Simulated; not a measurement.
A relaxation of cell and atoms of an ordered 8-atom cell of B4SbN3 on the zincblende lattice (Amm2) with a PAW code, at the level PBE. The start is a rough guess from atomic radii.

```yaml
crystal:
  lattice:
    - [2.6981537765, 0.0, 0.0]
    - [0.0, 2.6981537765, 3.8157656641]
    - [0.0, -2.6981537765, 3.8157656641]
  atoms:
    - { symbol: "N", position: [0.0, 0.0, 0.0] }
    - { symbol: "N", position: [0.5, 0.0, 0.5] }
    - { symbol: "N", position: [0.5, 0.5, 0.0] }
    - { symbol: Sb, position: [0.0, 0.5, 0.5] }
    - { symbol: B, position: [0.5, 0.875, 0.875] }
    - { symbol: B, position: [0.0, 0.875, 0.375] }
    - { symbol: B, position: [0.0, 0.375, 0.875] }
    - { symbol: B, position: [0.5, 0.375, 0.375] }
kpoints:
  mp_grid: { grid: [8, 6, 6] }
hamiltonian:
  xc: pbe
scf:
  occupations: { method: fermi_dirac, width: 0.02 }
relax:
  f_tol: 0.005
  cell: {}
```

Of the 45 recorded frames of the trajectory, 18 are shown, each with fractional positions and then forces in eV/Å along x, y and z. The last, and any step after a large change of cell, is solved on a basis re-selected at its cell; pressure is positive in compression.

Step 1: energy 0.0 meV/atom from step 1, largest force component 24.438 eV/Å, pressure +139.96 GPa; a = 2.698 Å, b = 4.673 Å, c = 4.673 Å, α = 70.53°, β = 90.00°, γ = 90.00°
```
N  0.0000 0.0000 0.0000     0.000   0.000   0.356
N  0.5000 0.0000 0.5000     0.000   0.475   0.160
N  0.5000 0.5000 0.0000     0.000  -0.475   0.160
Sb 0.0000 0.5000 0.5000     0.000   0.000  -1.646
B  0.5000 0.8750 0.8750     0.000   0.000  -0.056
B  0.0000 0.8750 0.3750     0.000  17.805  12.732
B  0.0000 0.3750 0.8750     0.000 -17.805  12.732
B  0.5000 0.3750 0.3750     0.000   0.000 -24.438
```

Step 2: energy -1290.6 meV/atom from step 1, largest force component 9.876 eV/Å, pressure +52.19 GPa; a = 2.830 Å, b = 4.803 Å, c = 4.803 Å, α = 70.88°, β = 90.00°, γ = 90.00°
```
N  0.0000 0.9991 0.9991     0.000   0.000   1.241
N  0.5000 0.9993 0.5004     0.000   1.291   0.177
N  0.5000 0.5004 0.9993     0.000  -1.291   0.177
Sb 0.0000 0.4985 0.4985     0.000   0.000   2.421
B  0.5000 0.8758 0.8758     0.000   0.000  -0.149
B  0.0000 0.9106 0.3634     0.000   4.352   3.004
B  0.0000 0.3634 0.9106     0.000  -4.352   3.004
B  0.5000 0.3528 0.3528     0.000   0.000  -9.876
```

Step 3: energy -1577.4 meV/atom from step 1, largest force component 3.803 eV/Å, pressure +15.63 GPa; a = 2.827 Å, b = 5.013 Å, c = 5.013 Å, α = 70.31°, β = 90.00°, γ = 90.00°
```
N  0.0000 0.0052 0.0052     0.000   0.000   0.260
N  0.5000 0.0052 0.4972     0.000   0.889  -0.577
N  0.5000 0.4972 0.0052     0.000  -0.889  -0.577
Sb 0.0000 0.5010 0.5010     0.000   0.000   1.366
B  0.5000 0.8745 0.8745     0.000   0.000   0.767
B  0.0000 0.9200 0.3586     0.000   1.593   1.283
B  0.0000 0.3586 0.9200     0.000  -1.593   1.283
B  0.5000 0.3382 0.3382     0.000   0.000  -3.803
```

Step 4: energy -1642.8 meV/atom from step 1, largest force component 0.930 eV/Å, pressure +3.02 GPa; a = 2.847 Å, b = 5.089 Å, c = 5.089 Å, α = 70.42°, β = 90.00°, γ = 90.00°
```
N  0.0000 0.0081 0.0081     0.000   0.000  -0.125
N  0.5000 0.0079 0.4903     0.000   0.742  -0.462
N  0.5000 0.4903 0.0079     0.000  -0.742  -0.462
Sb 0.0000 0.5043 0.5043     0.000   0.000   0.337
B  0.5000 0.8769 0.8769     0.000   0.000   0.817
B  0.0000 0.9286 0.3547     0.000   0.497   0.413
B  0.0000 0.3547 0.9286     0.000  -0.497   0.413
B  0.5000 0.3293 0.3293     0.000   0.000  -0.930
```

Step 5: energy -1699.0 meV/atom from step 1, largest force component 1.643 eV/Å, pressure -2.66 GPa; a = 2.821 Å, b = 5.149 Å, c = 5.149 Å, α = 73.18°, β = 90.00°, γ = 90.00°
```
N  0.0000 0.0035 0.0035     0.000   0.000  -0.010
N  0.5000 0.0184 0.4715     0.000   1.643  -0.518
N  0.5000 0.4715 0.0184     0.000  -1.643  -0.518
Sb 0.0000 0.5151 0.5151     0.000   0.000   0.154
B  0.5000 0.8870 0.8870     0.000   0.000   0.530
B  0.0000 0.9354 0.3413     0.000  -0.076   0.524
B  0.0000 0.3413 0.9354     0.000   0.076   0.524
B  0.5000 0.3277 0.3277     0.000   0.000  -0.686
```

Step 6: energy -1751.2 meV/atom from step 1, largest force component 1.639 eV/Å, pressure -3.68 GPa; a = 2.758 Å, b = 5.228 Å, c = 5.228 Å, α = 74.04°, β = 90.00°, γ = 90.00°
```
N  0.0000 0.0044 0.0044     0.000   0.000  -0.531
N  0.5000 0.0283 0.4583     0.000   1.639  -0.754
N  0.5000 0.4583 0.0283     0.000  -1.639  -0.754
Sb 0.0000 0.5220 0.5220     0.000   0.000   0.578
B  0.5000 0.8863 0.8863     0.000   0.000   1.179
B  0.0000 0.9410 0.3348     0.000  -0.162   0.400
B  0.0000 0.3348 0.9410     0.000   0.162   0.400
B  0.5000 0.3249 0.3249     0.000   0.000  -0.520
```

Q: How does the relaxation go on, and where does it end?

A: The middle of the trajectory is left out here.
Step 7: energy -1813.4 meV/atom from step 1, largest force component 1.657 eV/Å, pressure +1.73 GPa; a = 2.650 Å, b = 5.334 Å, c = 5.334 Å, α = 75.90°, β = 90.00°, γ = 90.00°
```
N  0.0000 0.0046 0.0046     0.000   0.000  -1.465
N  0.5000 0.0472 0.4284     0.000  -0.655  -1.342
N  0.5000 0.4284 0.0472     0.000   0.655  -1.342
Sb 0.0000 0.5354 0.5354     0.000   0.000   0.417
B  0.5000 0.8912 0.8912     0.000   0.000   1.492
B  0.0000 0.9513 0.3221     0.000  -0.773   0.292
B  0.0000 0.3221 0.9513     0.000   0.773   0.292
B  0.5000 0.3198 0.3198     0.000   0.000   1.657
```

Step 8 (rejected): energy -1811.6 meV/atom from step 1, largest force component 1.540 eV/Å, pressure +14.71 GPa; a = 2.660 Å, b = 5.293 Å, c = 5.293 Å, α = 74.50°, β = 90.00°, γ = 90.00°
```
N  0.0000 0.0061 0.0061     0.000   0.000  -0.468
N  0.5000 0.0416 0.4156     0.000  -1.540  -0.195
N  0.5000 0.4156 0.0416     0.000   1.540  -0.195
Sb 0.0000 0.5264 0.5264     0.000   0.000   0.574
B  0.5000 0.9168 0.9168     0.000   0.000  -0.892
B  0.0000 0.9446 0.3292     0.000  -0.337   0.352
B  0.0000 0.3292 0.9446     0.000   0.337   0.352
B  0.5000 0.3196 0.3196     0.000   0.000   0.471
```

Step 9: energy -1843.0 meV/atom from step 1, largest force component 0.654 eV/Å, pressure +2.35 GPa; a = 2.654 Å, b = 5.344 Å, c = 5.344 Å, α = 76.18°, β = 90.00°, γ = 90.00°
```
N  0.0000 0.0024 0.0024     0.000   0.000  -0.654
N  0.5000 0.0422 0.4217     0.000   0.002  -0.228
N  0.5000 0.4217 0.0422     0.000  -0.002  -0.228
Sb 0.0000 0.5353 0.5353     0.000   0.000   0.085
B  0.5000 0.9035 0.9035     0.000   0.000   0.205
B  0.0000 0.9459 0.3268     0.000  -0.187   0.412
B  0.0000 0.3268 0.9459     0.000   0.187   0.412
B  0.5000 0.3222 0.3222     0.000   0.000  -0.006
```

Step 37: energy -2107.3 meV/atom from step 1, largest force component 0.009 eV/Å, pressure -0.09 GPa; a = 2.652 Å, b = 5.840 Å, c = 5.840 Å, α = 81.57°, β = 90.00°, γ = 90.00°
```
N  0.0000 0.9210 0.9210     0.000   0.000   0.000
N  0.5000 0.0528 0.3967     0.000  -0.004  -0.005
N  0.5000 0.3967 0.0528     0.000   0.004  -0.005
Sb 0.0000 0.5452 0.5452     0.000   0.000   0.003
B  0.5000 0.9093 0.9093     0.000   0.000   0.003
B  0.0000 0.9431 0.4218     0.000  -0.003  -0.003
B  0.0000 0.4218 0.9431     0.000   0.003  -0.003
B  0.5000 0.3101 0.3101     0.000   0.000   0.009
```

Step 38 (rejected): energy -2107.4 meV/atom from step 1, largest force component 0.031 eV/Å, pressure +0.27 GPa; a = 2.652 Å, b = 5.826 Å, c = 5.826 Å, α = 81.69°, β = 90.00°, γ = 90.00°
```
N  0.0000 0.9212 0.9212     0.000   0.000   0.007
N  0.5000 0.0526 0.3967     0.000   0.031   0.016
N  0.5000 0.3967 0.0526     0.000  -0.031   0.016
Sb 0.0000 0.5454 0.5454     0.000   0.000  -0.020
B  0.5000 0.9093 0.9093     0.000   0.000  -0.005
B  0.0000 0.9430 0.4217     0.000  -0.020  -0.010
B  0.0000 0.4217 0.9430     0.000   0.020  -0.010
B  0.5000 0.3103 0.3103     0.000   0.000   0.006
```

Step 39: energy -2107.4 meV/atom from step 1, largest force component 0.009 eV/Å, pressure 0.00 GPa; a = 2.652 Å, b = 5.835 Å, c = 5.835 Å, α = 81.64°, β = 90.00°, γ = 90.00°
```
N  0.0000 0.9215 0.9215     0.000   0.000  -0.009
N  0.5000 0.0527 0.3965     0.000  -0.001   0.005
N  0.5000 0.3965 0.0527     0.000   0.001   0.005
Sb 0.0000 0.5452 0.5452     0.000   0.000   0.006
B  0.5000 0.9096 0.9096     0.000   0.000  -0.001
B  0.0000 0.9429 0.4216     0.000  -0.006   0.000
B  0.0000 0.4216 0.9429     0.000   0.006   0.000
B  0.5000 0.3101 0.3101     0.000   0.000  -0.006
```

Step 40: energy -2107.4 meV/atom from step 1, largest force component 0.006 eV/Å, pressure 0.00 GPa; a = 2.652 Å, b = 5.835 Å, c = 5.835 Å, α = 81.64°, β = 90.00°, γ = 90.00°
```
N  0.0000 0.9211 0.9211     0.000   0.000   0.000
N  0.5000 0.0528 0.3966     0.000  -0.006  -0.005
N  0.5000 0.3966 0.0528     0.000   0.006  -0.005
Sb 0.0000 0.5452 0.5452     0.000   0.000   0.002
B  0.5000 0.9093 0.9093     0.000   0.000   0.000
B  0.0000 0.9429 0.4218     0.000   0.004   0.003
B  0.0000 0.4218 0.9429     0.000  -0.004   0.003
B  0.5000 0.3102 0.3102     0.000   0.000   0.002
```

Step 41: energy -2107.4 meV/atom from step 1, largest force component 0.001 eV/Å, pressure 0.00 GPa; a = 2.652 Å, b = 5.835 Å, c = 5.835 Å, α = 81.63°, β = 90.00°, γ = 90.00°
```
N  0.0000 0.9211 0.9211     0.000   0.000  -0.001
N  0.5000 0.0527 0.3966     0.000   0.000   0.000
N  0.5000 0.3966 0.0527     0.000   0.000   0.000
Sb 0.0000 0.5453 0.5453     0.000   0.000   0.000
B  0.5000 0.9093 0.9093     0.000   0.000   0.001
B  0.0000 0.9430 0.4218     0.000   0.000  -0.001
B  0.0000 0.4218 0.9430     0.000   0.000  -0.001
B  0.5000 0.3102 0.3102     0.000   0.000   0.001
```

Step 42: energy -2107.4 meV/atom from step 1, largest force component 0.001 eV/Å, pressure 0.00 GPa; a = 2.652 Å, b = 5.835 Å, c = 5.835 Å, α = 81.63°, β = 90.00°, γ = 90.00°
```
N  0.0000 0.9211 0.9211     0.000   0.000  -0.001
N  0.5000 0.0527 0.3966     0.000  -0.001   0.000
N  0.5000 0.3966 0.0527     0.000   0.001   0.000
Sb 0.0000 0.5453 0.5453     0.000   0.000   0.000
B  0.5000 0.9093 0.9093     0.000   0.000   0.000
B  0.0000 0.9430 0.4218     0.000   0.000  -0.001
B  0.0000 0.4218 0.9430     0.000   0.000  -0.001
B  0.5000 0.3102 0.3102     0.000   0.000   0.001
```

Step 43: energy -2107.4 meV/atom from step 1, largest force component 0.010 eV/Å, pressure -0.03 GPa; a = 2.652 Å, b = 5.832 Å, c = 5.832 Å, α = 81.83°, β = 90.00°, γ = 90.00°
```
N  0.0000 0.9212 0.9212     0.000   0.000  -0.002
N  0.5000 0.0530 0.3965     0.000   0.000  -0.008
N  0.5000 0.3965 0.0530     0.000   0.000  -0.008
Sb 0.0000 0.5458 0.5458     0.000   0.000  -0.009
B  0.5000 0.9087 0.9087     0.000   0.000   0.004
B  0.0000 0.9432 0.4214     0.000  -0.004   0.010
B  0.0000 0.4214 0.9432     0.000   0.004   0.010
B  0.5000 0.3103 0.3103     0.000   0.000   0.002
```

Step 44: energy -2107.4 meV/atom from step 1, largest force component 0.004 eV/Å, pressure -0.01 GPa; a = 2.652 Å, b = 5.833 Å, c = 5.833 Å, α = 81.80°, β = 90.00°, γ = 90.00°
```
N  0.0000 0.9213 0.9213     0.000   0.000  -0.004
N  0.5000 0.0528 0.3965     0.000  -0.001   0.001
N  0.5000 0.3965 0.0528     0.000   0.001   0.001
Sb 0.0000 0.5455 0.5455     0.000   0.000   0.001
B  0.5000 0.9090 0.9090     0.000   0.000   0.002
B  0.0000 0.9431 0.4218     0.000   0.002  -0.002
B  0.0000 0.4218 0.9431     0.000  -0.002  -0.002
B  0.5000 0.3101 0.3101     0.000   0.000   0.003
```

Step 45: energy -2107.4 meV/atom from step 1, largest force component 0.004 eV/Å, pressure -0.01 GPa; a = 2.652 Å, b = 5.833 Å, c = 5.833 Å, α = 81.80°, β = 90.00°, γ = 90.00°
```
N  0.0000 0.9213 0.9213     0.000   0.000  -0.004
N  0.5000 0.0528 0.3965     0.000  -0.001   0.001
N  0.5000 0.3965 0.0528     0.000   0.001   0.001
Sb 0.0000 0.5455 0.5455     0.000   0.000   0.001
B  0.5000 0.9090 0.9090     0.000   0.000   0.002
B  0.0000 0.9431 0.4218     0.000   0.002  -0.002
B  0.0000 0.4218 0.9431     0.000  -0.002  -0.002
B  0.5000 0.3101 0.3101     0.000   0.000   0.003
```

In 41 steps the volume changed by +60.7 %; between the first SCF and the last, each on a basis chosen for its cell, the energy fell by 2107 meV an atom. Final cell: it is orthorhombic, Amm2 (No. 38); conventional cell a = 2.652 Å, b = 7.638 Å, c = 8.817 Å, 11.16 Å³ an atom. N has 2 B at 1.33 Å; N has 3 B at 1.47–1.51 Å; Sb has 4 B at 2.33–2.46 Å and 2 Sb at 2.65 Å; B has 2 N at 1.33 Å; B has 2 N at 1.47 Å and 1 Sb at 2.33 Å; B has 2 N at 1.51 Å and 2 Sb at 2.46 Å.

Run as `dft run input.yaml --threads 4 --pin off --max-ram 6451MiB --backend cpu --events-out ev --progress --plain --runs-dir out`. Wall time 2.3 min on 4 threads of Arm Neoverse V1, with other jobs on the host; peak host memory 0.46 GiB.

Computed, not measured; no magnetism was allowed, and whether the structure is a known phase isn't checked.

Overlapping bands make a metal at that level, for which these meshes are coarse; small forces, stresses and energy differences are uncertain. A small overlap in a semilocal functional can be an artefact that a hybrid or GW lifts.
